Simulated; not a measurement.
**AgCl: one run, from forces to fields**

The system is AgCl, a structure type of another compound, with these elements put in. Wanted, at the geometry given: its forces and stress, its levels, and how its atoms share the electrons.

Method: DFT, PBE, no spin polarisation, plane waves, PAW.

**The experiment to reproduce.**

A printed reference work, data compilation reports, for a bulk crystal of AgCl: band gap 3.249 eV (indirect).

The results are compared with them further down.

### 1 Geometry

Symmetry: Fm-3m, No. 225, cubic system. The conventional cell has a = 5.557 Å, b = 5.557 Å, c = 5.557 Å, α = 90.00°, β = 90.00°, γ = 90.00°. Ag (site symmetry m-3m) has 6 Cl at 2.78 Å as nearest neighbours. Cl (site symmetry m-3m) is surrounded by 6 Ag at 2.78 Å.

Its coordinates follow in the input file.

Its first density is an earlier solution for the same cell, read from a checkpoint.

### 2 The calculation

input.yaml

```yaml
crystal:
  lattice:
    - [0.0, 2.778436, 2.778436]
    - [2.778436, 0.0, 2.778436]
    - [2.778436, 2.778436, 0.0]
  atoms:
    - { symbol: Ag, position: [0.0, 0.0, 0.0] }
    - { symbol: Cl, position: [0.5, 0.5, 0.5] }
  symmetry: { tolerance: 0.0003 }
kpoints:
  mp_grid: { grid: [8, 8, 8], shift: [0, 0, 0] }
  band_path:
    path:
      - [0.0, 0.0, 0.0]
      - [0.5, 0.0, 0.5]
      - [0.625, 0.25, 0.625]
      - [0.375, 0.375, 0.75]
      - [0.0, 0.0, 0.0]
      - [0.5, 0.5, 0.5]
      - [0.5, 0.25, 0.75]
      - [0.5, 0.0, 0.5]
    npoints: 8
magnetization:
  spin_polarized: false
scf:
  occupations: { method: methfessel_paxton, width: 0.0374 }
  lower_state_search: "off"
  max_iter: 200
hamiltonian:
  pseudopotentials: { kind: paw }
  xc: pbe
basis:
  ecutwfc: 420
  fft_grid_basis: typed
output:
  forces: true
  stress: true
  eigenvalues: true
  bader: true
  populations: true
  elf: true
  write_potential: true
  volumetric_format: npy
  dos:
    e_range: [-12, 8]
    de: 0.05
    projected: { site_lists: { Ag: [Ag], Cl: [Cl] } }
checkpoint:
  read: saved_state
```

The program printed:

```text
Warning: checkpoint.read: basis.xc_grid differs: saved 1, current 2 (points along each axis for each point of the dense box; where the key is left out runs that use forces, runs that use the stress, dielectric runs by a finite field, finite-displacement phonons, runs of phonons.displacement_patterns under a GGA or a meta-GGA, phonons by method: dfpt, dielectric runs by the response, runs on support functions, runs on PAW files under a meta-GGA or a hybrid on one, runs at kind: all_electron or under a hybrid on a GGA, runs under a text's formulas of a gradient, and runs on PAW files that evaluate rPW86 or Becke's exchange or LYP's correlation can take a finer level, which can go by the root key accuracy; a number is taken as typed: the saved number, typed, holds this deck to the state's level, where the deck is accepted there); the SCF iterates at this deck's level from the saved density; a trajectory continued from that state goes on on another energy surface; basis.xc_grid: 1, typed and accepted, keeps it on the saved one
Warning: RAYON_NUM_THREADS=1 ignored (pool sized by the plan → 1); use --threads N
Engine: dft, x86_64-unknown-linux-gnu
Pseudopotentials: kind: paw
Pseudopotential: Ag, paw, valence charge 19, recommended cutoff 420 eV (normal), Ag.paw
Pseudopotential: Cl, paw, valence charge 7, recommended cutoff 420 eV (normal), Cl.paw
Functional definition: PBE
  parameter kappa = 0.804
  parameter beta = 0.06672455060314922
  exchange = pbe_x(kappa = kappa, mu = beta*pi^2/3)
  correlation = pbe_c(beta = beta)
Crystal: 2 atoms, lattice volume = 42.897 Å³
Basis set: ecut = 420 eV, 869 PW (Γ), exchange–correlation on 54×54×54 points (8 copies of the dense FFT grid, shifted against one another)
Bands: 17, of which v1, the nominal top of the filled ones, is band 13 counted from 1 (12 counted from 0)
Symmetry: 48 space group operations
Space group: Fm-3m (ITA 225), of the structure as read, at distance tolerance 1.1e-3 Å
k-points: 29 of 512
Non-local potential: Ag, projectors of the file, l = 0: 3, l = 1: 2, l = 2: 2, l = 3: 1
Non-local potential: Cl, projectors of the file, l = 0: 2, l = 1: 2, l = 2: 2
PAW form: soft (Blöchl's): semilocal exchange-correlation on the pseudo side does not see the compensation charge
PAW one-centre angular grid: Ag, 590 points (default); XC on 64 Gauss nodes
PAW one-centre angular grid: Cl, 110 points (default); XC on 64 Gauss nodes
Initial density: read from a saved state, or passed on in memory by an earlier SCF of this step, an earlier step, the calling program or the single point that the run made first
Initial wavefunctions: pseudopotential atomic-orbital guess
Functional: x = pbe(κ = 0.804, μ = 0.2195149727645171), c = pbe(β = 0.06672455060314922)
iter 1 solved again at ethr=2.98e-7 eV; its pass at ethr=3.10e-3 eV (dr2=7.75e-5 eV) is discarded
SCF iter   1: F=—  HF=-8670.893390 eV  |F-HF|=—  |Δ(HF+E_count)|=         —  Δρ=3.58e-4  dr2=4.92e-5  ethr=2.98e-7  ⟨swp⟩=3.0  Hψ=3594  notcnv=0
preconditioner: auto → none  [insulator: Δε(μ)=0.916 eV  Ē_g=10.915 eV  σ=0.037 eV  W_gap=1.00  n_scr=14 (ndim 8)  ℏωp=24.1 eV  f_vac=0.036  D(μ)=-0.00/eV (n_scr^D=0)  ε∞_Penn≈5.9]
SCF iter   2: F=—  HF=-8670.893412 eV  |F-HF|=—  |Δ(HF+E_count)|=   2.28e-5  S|Δr|=    0.00e0  Δρ=1.42e-4  dr2=5.36e-6  ethr=1.89e-7  ⟨swp⟩=2.0  Hψ=748  notcnv=0
SCF iter   3: F=—  HF=-8670.893423 eV  |F-HF|=—  |Δ(HF+E_count)|=   1.07e-5  S|Δr|=    0.00e0  Δρ=5.98e-5  dr2=1.00e-6  ethr=2.06e-8  ⟨swp⟩=2.6  Hψ=837  notcnv=0
SCF iter   4: F=-8670.893427 eV  HF=-8670.893427 eV  |F-HF|=2.75e-8  |Δ(HF+E_count)|=   3.40e-6  S|Δr|=    0.00e0  Δρ=1.22e-5  dr2=7.08e-8  ethr=3.85e-10  ⟨swp⟩=6.1  Hψ=3099  notcnv=0
SCF 1 converged in 4 iterations: F = -8670.893427 eV  dr2 = 7.08e-8
NSCF: frozen V_eff on 57 k-points
SCF converged after 4 iterations
Stability not checked: this state was not tested for a lower state beside it, because cold or Methfessel-Paxton smearing, or corrected tetrahedra, fill the levels in a way that the test cannot read (fill_not_monotonic; see scf.lower_state_search)
Free energy (F): -8670.893427 eV
Harris-Foulkes:  -8670.893427 eV  (|F-HF|=2.75e-8)
Internal energy: -8670.893427 eV  (E = F + TS)
E sigma→0 (E₀):  -8670.893427 eV
Fermi energy:    8.464670 eV
Step filling:    the computed levels leave a gap of 0.9129 eV = 24.4 smearing widths at the electron count; against every level under it full and every level over it empty, smearing changes F+E_penalty+E_count by +2.40e-66 meV and its σ→0 estimate by -1.77e-64 meV
--- Per-component energies (eV) ---
  E_band       = -360.374871
  E_kinetic    = 689.292400
  E_local      = -3219.305270  (includes V_loc(G=0)·N_el)
  E_nonlocal   = 112.627759
  E_hartree    = 1412.514188
  E_xc         = -290.034795
  E_vxc        = -354.243247  (∫ρ·V_xc dr)
  E_paw        = -4564.841007  (= ΣΔE_a)
  E_vpaw       = -413.791249  (= ΣTr[D̂ρ^β])
  E_aug_tail   = 0.000409  (compensation charges beyond the density's cutoff)
  E_ewald      = -2811.147111
  E_smearing   = 0.000000  (= −TS)
  E_closure    = 0.000000  (closes the sum)
  Σ components = -8670.893427   (vs F -8670.893427, Δ=0.00e0)
--- Forces (eV/Å), atoms counted from 1 ---
  atom   1  Ag    -0.00000000    -0.00000000    -0.00000000
  atom   2  Cl     0.00000000     0.00000000    -0.00000000
  max |Σ_I F_I| component: 5.78e-30 eV/Å
--- Stress (GPa, compression-positive) ---
        1.329523       0.000000      -0.000000
        0.000000       1.329523       0.000000
       -0.000000       0.000000       1.329523
  P = ⅓ Tr σ = 1.3295 GPa (13.295 kbar)
--- Band table (eV; the first three rows and the last of 29) ---
  k-point 0: bands = ["-81.6738", "-45.2102", "-45.2102", "-45.2102", "-7.1016", "5.5882", "5.5882", "5.5882", "5.6286", "5.6286", "5.7119", "5.7119", "5.7119", "8.9195", "18.7073", "18.7073", "18.7073"]
  k-point 1: bands = ["-81.6738", "-45.2106", "-45.2103", "-45.2103", "-7.0423", "4.8889", "4.9453", "4.9453", "5.6418", "5.6418", "5.8729", "6.4620", "6.4620", "9.6277", "17.4202", "18.4054", "18.4054"]
  k-point 2: bands = ["-81.6738", "-45.2116", "-45.2104", "-45.2104", "-6.8933", "3.8693", "4.3761", "4.3761", "5.7656", "5.7656", "6.0214", "7.2150", "7.2150", "10.9397", "15.7913", "17.1296", "17.1296"]
  k-point 28: bands = ["-81.6737", "-45.2120", "-45.2120", "-45.2113", "-6.6178", "3.8477", "4.0609", "4.0609", "6.0353", "6.0353", "6.0634", "6.0670", "6.8419", "12.1918", "15.8703", "15.8703", "15.9886"]
--- Löwdin populations: 2 sites ---
  site symbol       q [e]
     0     Ag     18.4245
     1     Cl      7.4941
  spilling = 0.003129 (of n_electrons = 26.000000)
--- Bader charges: 2 sites ---
  site symbol  charge [e]  shift [e]
     0     Ag      0.5762     0.0001
     1     Cl     -0.5762     0.0001
  estimated error of the sums over rays = 2.0e-4 e
```

Run time: 6.8 s. Hardware: 1 thread of an x86-64 CPU, shared host; peak memory 0.47 GiB.

### 3 Forces and stress

All forces vanish by the symmetry of the sites.

Diagonalising the stress gives 1.33, 1.33, 1.33 GPa, so P = 1.33 GPa (positive in compression).

### 4 Bands along the path

From bands.tsv, levels at the corners of the path, in eV from the valence-band top on the mesh:

```tsv
point	band 11	band 12	band 13	band 14	band 15	band 16
Γ	-2.29	-2.29	-2.29	0.91	10.70	10.70
X	-1.94	-1.94	-1.86	2.39	7.97	8.62
U	-1.83	-1.64	-1.03	3.61	7.24	8.11
K	-1.83	-1.64	-1.03	3.61	7.24	8.11
Γ	-2.29	-2.29	-2.29	0.91	10.70	10.70
L	-1.75	0.00	0.00	4.25	6.51	7.62
W	-1.94	-1.94	-1.17	4.18	7.86	7.86
X	-1.94	-1.94	-1.86	2.39	7.97	8.62
```

The same bands between the corners:

```
distance (1/Å)  band 13  band 14
          0.00    -2.29     0.91
          0.28    -1.53     1.90
          0.57    -1.32     3.41
          0.85    -1.53     2.91
          1.13    -1.86     2.39
          1.23    -1.83     2.48
          1.33    -1.75     2.74
          1.43    -1.40     3.13
          1.53    -1.03     3.61
          1.70    -0.93     4.04
          1.88    -0.93     4.38
          2.05    -0.93     4.04
          2.22    -1.03     3.61
          2.52    -0.18     5.15
          2.82    -0.24     3.76
          3.12    -1.18     1.93
          3.42    -2.29     0.91
          3.67    -1.55     1.62
          3.91    -0.79     2.93
          4.16    -0.22     3.96
          4.40     0.00     4.25
          4.60    -0.12     4.69
          4.80    -0.48     4.95
          5.00    -0.93     4.38
          5.20    -1.17     4.18
          5.34    -1.24     3.80
          5.48    -1.46     3.10
          5.62    -1.76     2.57
          5.77    -1.86     2.39
```

### 5 Total and projected density of states

States per cell by energy window, from dos.tsv and pdos.tsv (tetrahedra; eV from the Fermi level):

```tsv
from	to	total	Ag s	Ag d	Cl p
-5.0	-4.5	1.10	0.09	0.23	0.77
-4.5	-4.0	2.87	0.02	1.07	1.75
-4.0	-3.5	1.01	0.01	0.36	0.64
-3.5	-3.0	0.14	0.00	0.08	0.05
-3.0	-2.5	2.82	0.00	2.72	0.08
-2.5	-2.0	3.89	0.05	3.38	0.44
-2.0	-1.5	1.27	0.03	0.84	0.37
-1.5	-1.0	1.09	0.02	0.62	0.42
-1.0	-0.5	0.90	0.00	0.47	0.41
-0.5	0.0	0.01	0.00	0.00	0.00
0.0	0.5	0.00	0.00	0.00	0.00
0.5	1.0	0.00	0.00	0.00	0.00
1.0	1.5	0.02	0.02	0.00	0.00
1.5	2.0	0.04	0.03	0.00	0.01
2.0	2.5	0.12	0.09	0.00	0.02
2.5	3.0	0.27	0.20	0.00	0.04
```

On the mesh the valence top lies at -0.46 eV and the conduction bottom at 0.45 eV on this scale.

### 6 Atomic charges

Gathered by element (positive charge: electrons given up): Löwdin charges also hold the electrons that the projection spills.

```tsv
element	atoms	Bader charge (e)	Bader volume (Å³)	Löwdin charge (e)
Ag	1	+0.58	19.7	+0.58
Cl	1	-0.58	23.2	-0.49
```

### 7 Fields in real space

Maps in the plane spanned by b and c at height 0.500 along a (axes of the input's cell), one cell: b runs left to right (12 points from zero), c bottom to top (12 points), 60° apart. Inside the augmentation spheres the fields are the smooth ones.

Valence density. Ten steps from '0' (0.00 e/Å³) to '9' (1.76 e/Å³), finer at the low end (step k begins (100^(k/10) - 1)/99 of the way up):
```
334444332332
345666543333
346788764333
346899986432
346899998643
235799099753
334689999864
323468999864
333346788764
333334566654
323323344443
233333233333
```

ELF. Ten even steps from '0' (0.04) to '9' (0.86):
```
001221000000
015787510000
027999972000
028999998200
017996699710
005996169950
001799669971
000289999982
000027999972
000001578751
000000012210
000000000000
```

Atoms within 0.2 Å of the plane, in fractions of b and c: Cl at (0.50, 0.50).

At the density minimum on some short contacts:

```tsv
contact	length (Å)	minimum at (fraction)	density (e/Å³)	ELF
Ag1–Cl2	2.778	0.50	0.226	0.14
```

### 8 Summary of results

| quantity | value |
| --- | --- |
| largest force | 0.000 eV/Å |
| pressure | 1.3 GPa |
| formation energy (elements from separate runs) | -0.45 eV/atom |
| gap (mesh and path) | 0.91 eV, indirect |
| least direct gap | 2.97 eV |
| Bader charges | Ag +0.58, Cl -0.58 e |

The levels show a gap of 0.91 eV, with the least direct gap at 2.97 eV; within 0.7 eV of the edges the states project mainly on Ag d (54 %) and Cl p (44 %) below and Ag s (71 %) and Cl s (20 %) above. Gaps from semilocal functionals tend to lie below the measured ones. By Bader's partition Ag gives up most (+0.58 e) and Cl takes most (-0.58 e). The pressure of 1.3 GPa says the cell is too small. Set against separate runs on the elements (Ag fcc, Cl2 molecule), it forms at -0.45 eV per atom, so it is bound against them, though other compounds may compete.

Against the measured gap of AgCl, 3.249 eV (indirect; a printed reference work, data compilation), the calculated 0.91 eV is off by -71.9 %. So large a miss can be the level of theory's own, or it may mean another phase, state or a wrong row. The calculation is for zero temperature, without spin-orbit coupling, at a pressure of 1.3 GPa, and reads a Kohn-Sham gap on the points sampled.
